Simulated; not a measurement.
An ordered 4-atom cell of LiTlS2 on the zincblende lattice (P-4m2), relaxed with r2SCAN in a PAW code. The symmetry is P-4m2 (No. 115, tetragonal); conventional cell a = 4.067 Å, c = 5.719 Å, 23.65 Å³ an atom. Around Li lie 4 S at 2.42 Å; around S lie 2 Li at 2.42 Å and 2 Tl at 2.55 Å; around Tl lie 4 S at 2.55 Å.

The axes x, y and z are those of this cell:
```xyz
4
Lattice="4.0668 0.0000 0.0000 0.0000 4.0668 0.0000 0.0000 0.0000 5.7188" Properties=species:S:1:pos:R:3 pbc="T T T"
Li    0.0000    0.0000    0.0000
S     0.0000    2.0334    1.3205
Tl    2.0334    2.0334    2.8594
S     2.0334    0.0000    4.3983
```

Unstrained: With HSE06 the gap is 1.787 eV and direct, at Γ. Meshes: HSE06 4×4×4. Strains are changes of length per length, and xy shears are angles. After each strain the atoms were relaxed again with r2SCAN within the symmetry that the strain leaves, so tilts or polar shifts that break it weren't tested; points keep the names that they have in the unstrained zone. These are computed values for a spin-unpolarised cell that may be hypothetical; none is a measurement.

Question: Apply xy shear, engineering strain (angle) +3.46 %. How far does the gap move, against the unstrained cell?

Answer: HSE06: the gap goes from 1.787 to 1.734 eV (-0.053 eV); with HSE06 the top three valence levels at Γ, grouped 2+1 from the top over 141 meV, become 1+1+1 over 190 meV.

Question: Estimate what uniaxial +3.04 % along x, other directions held does to the gap.

Answer: HSE06: the gap goes from 1.787 to 1.626 eV (-0.161 eV); with HSE06 the top three valence levels at Γ, grouped 2+1 from the top over 141 meV, become 1+1+1 over 135 meV.

Spin-orbit coupling is left out; in compounds of Pb, Bi, Tl or Hg it can lower a gap by up to about 1 eV, split its edges or invert the bands.

The meshes of the hybrids are coarse, so their gaps aren't converged to the digits shown.

The splittings at Γ are without spin-orbit coupling, which regroups them where it is of like size or larger.

Time and hardware: 7 timed runs behind this (inputs of 4 atoms) needed 11 s to 2.1 min of wall time each (median 53 s), on 2 to 4 threads of Arm Neoverse N1 or Intel Xeon Platinum 8488C (Sapphire Rapids). For example: r2SCAN relaxation, 53 s on 2 threads; HSE06 single point (3 runs), 50 s to 2.1 min each on 2 to 4 threads. Launch command of the longest: `dft run input.yaml --threads 2 --pin off --max-ram 2211MiB --backend cpu --events-out ev --progress --plain --runs-dir out`. Each time covers all that its run computed. The hosts were shared, so the times are rough. The program was a development build.
